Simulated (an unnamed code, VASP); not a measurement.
## TiTe: VASP beside the unnamed code

```
Ti Te
1.0
     3.00411    3.00411    0.00000
    -3.00411    3.00411    0.00000
     0.00000    0.00000    6.00821
Ti Te
2 2
Direct
  0.00000 0.00000 0.00000
  0.50000 0.50000 0.50000
  0.00000 0.00000 0.50000
  0.50000 0.50000 0.00000
```

The cell was built by a generator and needn't be a form met in nature.

Alike in both runs: task single point; functional r2SCAN; k mesh 4 × 4 × 3; collinear spin.

|  | VASP | unnamed code |
| --- | --- | --- |
| version | VASP 6.6.1 | unnamed code |
| potentials or method | VASP PAW PBE potentials, release 64 (Ti_sv, Te) | PAW plane waves |
| plane-wave cutoff (eV) | 520 | 500 |
| occupations | fermi-dirac, width 0.1 eV | fermi-dirac |
| valence electrons in the cell | 36 | 56 |

```tsv
	VASP	unnamed code	unnamed code less VASP
gap on the k mesh at the Fermi level (eV)	none	none	-
pressure (GPa)	-4.9	-3.9	+0.96
largest component of the traceless stress (GPa)	1.49	0.16	-1.339
net moment per atom (μB)	0.00	0.00	0.000
size of the moment on the site where the two differ most (μB)	1.53	1.62	+0.089
```

Site moments also hang on the region over which each program counts them. A gap of «none» marks a metal or a gap that the smearing closes. The two sets of potentials don't hold the same shells in valence. The unnamed code warned: «stability_check_not_made».

Caveats: the k mesh is coarse (spacing up to 0.37 Å⁻¹), so the values aren't converged; the PAW data sets were made with another functional, which shifts forces and pressure a little (VASP). Spin-orbit coupling is left out, which matters for the levels of Te.

Time and hardware:

|  | VASP | unnamed code |
| --- | --- | --- |
| wall time | not given | 6.9 min |
| run on | 1 core | 1 thread |
| processor | Intel Xeon Platinum 8559C (Emerald Rapids) | Intel Xeon Platinum 8259CL (Skylake/Cascade Lake) |
| launch command | `mpirun -np 1 vasp_std > vasp.out` | `dft run input.yaml --threads 1 --pin off --max-ram 2560MiB --backend cpu --events-out ev --progress --plain --runs-dir out` |

Each run was timed once on a host shared with other jobs, which can slow it. A run may also have computed things that aren't shown. The unnamed code was a development build.
